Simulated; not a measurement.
An input:

```yaml
crystal:
  lattice:
    - [-3.0744387836, 3.1114184228, 1.6375417541]
    - [3.1114184228, -3.0744387836, 1.6375417541]
    - [3.0473977599, 3.0473977599, -1.5698134772]
  atoms:
    - { symbol: Bi, position: [0.000428642, 0.999571358, 1.0] }
    - { symbol: Bi, position: [0.749571358, 0.250428642, 0.5] }
hamiltonian:
  xc: pbesol
  pseudopotentials:
    kind: paw
    paw:
      Bi: "pseudopotentials/Bi.paw"
basis:
  ecutwfc: 420
  fft_grid_basis: typed
kpoints:
  mp_grid: { grid: [12, 12, 8], shift: [0, 0, 0] }
magnetization:
  spin_polarized: false
scf:
  occupations: { method: fermi_dirac, width: 0.1 }
  lower_state_search: "off"
output:
  stress: true
```

Output

```
Warning: the record states the generating functional pbe (its physics header spells it `PBE`), which answers neither for hamiltonian.xc's functional nor for the pbesol family's — results may be inconsistent (PPs are generated against a specific XC)
Engine: dft, aarch64-unknown-linux-gnu
Pseudopotentials: kind: paw
Pseudopotential: Bi, paw, valence charge 15, recommended cutoff 420 eV (normal) 
Functional definition: PBEsol
  exchange = pbesol_x
  correlation = pbesol_c
Crystal: 2 atoms, lattice volume = 62.097 Å³
Basis set: ecut = 420 eV, 1231 PW (Γ)
Bands: 19, of which v1, the nominal top of the filled ones, is band 15 counted from 1 (14 counted from 0)
Symmetry: 4 space group operations
Space group: C2/c (ITA 15), of the structure as read, at distance tolerance 4.0e-5 Å
k-points: 320 of 1152
Non-local potential: Bi, projectors of the file, l = 0: 2, l = 1: 2, l = 2: 2, l = 3: 2
PAW form: soft (Blöchl's): semilocal exchange-correlation on the pseudo side does not see the compensation charge
PAW frozen core: Bi, regenerated for the run's functional, and the local potential with it (the file was generated under x = pbe(κ = 0.804, μ = 0.2195149727645171), c = pbe(β = 0.06672455060314922))
PAW one-centre angular grid: Bi, 590 points (default); XC on 64 Gauss nodes
Initial density: superposition of atomic densities (neutral atoms: chi_scale 0, normalization atom), corrected by the library's trained network
Initial wavefunctions: pseudopotential atomic-orbital guess
Functional: x = pbesol(κ = 0.804, μ = 0.12345679012345678), c = pbesol(β = 0.046)
SCF iter   1: F=—  HF=-24483.953790 eV  |F-HF|=—  |Δ(HF+E_count)|=         —  Δρ=1.57e-3  dr2=1.28e-3  ethr=1.77e-3  ⟨swp⟩=5.8  Hψ=28267  notcnv=0
SCF iter   2: F=—  HF=-24483.952364 eV  |F-HF|=—  |Δ(HF+E_count)|=   1.43e-3  Δρ=1.05e-3  dr2=6.15e-4  ethr=4.26e-6  ⟨swp⟩=2.5  Hψ=13275  notcnv=0
SCF iter   3: F=—  HF=-24483.952250 eV  |F-HF|=—  |Δ(HF+E_count)|=   1.13e-4  Δρ=5.48e-4  dr2=1.16e-4  ethr=2.05e-6  ⟨swp⟩=2.0  Hψ=10903  notcnv=0
SCF iter   4: F=—  HF=-24483.952196 eV  |F-HF|=—  |Δ(HF+E_count)|=   5.39e-5  Δρ=1.98e-4  dr2=1.68e-5  ethr=3.86e-7  ⟨swp⟩=2.0  Hψ=10210  notcnv=0
SCF iter   5: F=—  HF=-24483.952185 eV  |F-HF|=—  |Δ(HF+E_count)|=   1.19e-5  Δρ=4.87e-5  dr2=1.18e-6  ethr=5.58e-8  ⟨swp⟩=2.1  Hψ=10042  notcnv=0
SCF iter   6: F=-24483.952184 eV  HF=-24483.952184 eV  |F-HF|=4.59e-9  |Δ(HF+E_count)|=   4.17e-7  Δρ=5.20e-6  dr2=1.86e-8  ethr=3.33e-10  ⟨swp⟩=4.0  Hψ=29387  notcnv=0
SCF 1 converged in 6 iterations: F = -24483.952184 eV  dr2 = 1.86e-8
SCF converged after 6 iterations
Free energy (F): -24483.952184 eV
Harris-Foulkes:  -24483.952184 eV  (|F-HF|=4.59e-9)
Internal energy: -24483.915418 eV  (E = F + TS)
E sigma→0 (E₀):  -24483.933801 eV
Entropy (-TS):   -0.036766 eV (-18.383 meV/atom)
Fermi energy:    11.567375 eV
--- Per-component energies (eV) ---
  E_band       = -167.685489
  E_kinetic    = 606.921965
  E_local      = -2861.706570  (includes V_loc(G=0)·N_el)
  E_nonlocal   = 1123.391529
  E_hartree    = 913.710263
  E_xc         = -301.550930
  E_vxc        = -289.614776  (∫ρ·V_xc dr)
  E_paw        = -21018.801328  (= ΣΔE_a)
  E_vpaw       = -574.098968  (= ΣTr[D̂ρ^β])
  E_aug_tail   = -0.000924  (compensation charges beyond the density's cutoff)
  E_ewald      = -2946.058929
  E_core_change = 0.179504  (= ΣΔE_core)
  E_smearing   = -0.036766  (= −TS)
  E_closure    = -0.000000  (closes the sum)
  Σ components = -24483.952184   (vs F -24483.952184, Δ=0.00e0)
--- Stress (GPa, compression-positive) ---
        2.558579       0.197885      -0.144739
        0.197885       2.558579      -0.144739
       -0.144739      -0.144739       2.652565
  P = ⅓ Tr σ = 2.5899 GPa (25.899 kbar)
```

Run time: the PBEsol equation of state behind this (2 atoms in its input) took 7.4 s on 2 threads (processor not recorded). The program was a development build.
